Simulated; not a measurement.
## ThSi2

The computed numbers are results of r²SCAN, scalar-relativistic (no spin polarisation) in a plane-wave PAW code at 500 eV, 10×10×10 k-mesh, Gaussian smearing of 0.05 eV. The datasets are the program's generated set soft_2.

```
Th Si
1.0
    -2.06812    2.06812    7.20085
     2.06812   -2.06812    7.20085
     2.06812    2.06812   -7.20085
Th Si
2 4
Direct
  0.00000 0.00000 0.00000
  0.75000 0.25000 0.50000
  0.41659 0.41659 0.00000
  0.16659 0.66659 0.50000
  0.33341 0.83341 0.50000
  0.58341 0.58341 0.00000
```

The compound is reported in the structure type of the start.

The cell above was scaled in volume, and shape and atoms were relaxed at each volume within its symmetry. Energies are counted from the cell above.

The cell is relaxed to zero pressure at this level.

| V (Å³/atom) | ΔE (meV/atom) | P from the stress (GPa) |
| --- | --- | --- |
| 19.711 | 12.18 | 4.93 |
| 20.122 | 2.94 | 2.34 |
| 20.533 | 0.00 | 0.00 |
| 20.943 | 2.77 | -2.10 |
| 21.354 | 10.62 | -3.98 |
| 21.970 | 30.81 | -6.45 |

Task: Do the energies and the pressures agree? Compare −ΔE/ΔV between neighbouring points (1 meV/Å³ = 0.1602 GPa) with the mean of their pressures.

Result: 
| interval (Å³/atom) | −ΔE/ΔV (GPa) | mean P (GPa) |
| --- | --- | --- |
| 19.71 to 20.12 | 3.6 | 3.6 |
| 20.12 to 20.53 | 1.1 | 1.2 |
| 20.53 to 20.94 | -1.1 | -1.1 |
| 20.94 to 21.35 | -3.1 | -3.0 |
| 21.35 to 21.97 | -5.3 | -5.2 |
They differ by 0.04 GPa at most.

Task: What do the two routes give for V0, B0 and B0′?

Result: A third-order Birch–Murnaghan fit of the energies: V0 = 20.53 Å³/atom, B0 = 111 GPa, B0′ = 4.4. A polynomial of P in ln V, with B = −dP/d ln V at P = 0: V0 = 20.53 Å³/atom, B0 = 111 GPa, B0′ = 4.3.

B0·V0 = 110.7 GPa × 20.53 Å³ = 14.18 eV/atom sets the scale: near the minimum ΔE ≈ ½ B0 V0 x², with x = V/V0 − 1, and a pressure of 1.1 GPa squeezes the volume by about 1 %. At the ends of the curve: x = −4.0 % predicts 11.3 meV/atom and the run gives 12.2; x = +7.0 % predicts 34.8 meV/atom and the run gives 30.8. The curve is steeper than the parabola on the compressed side and flatter on the expanded side: the bulk modulus rises with pressure.

Scalar-relativistic only: spin–orbit splittings of the heavy atoms' levels are missing. The run is a metal.

Wall times with 6 atoms in the input, where recorded: r2SCAN fixed-volume relaxation (5 runs), 15 to 29 s each; r2SCAN single point, 37 s. They ran on 8 threads (processor not recorded). This isn't a like-for-like benchmark. The program was a development build.
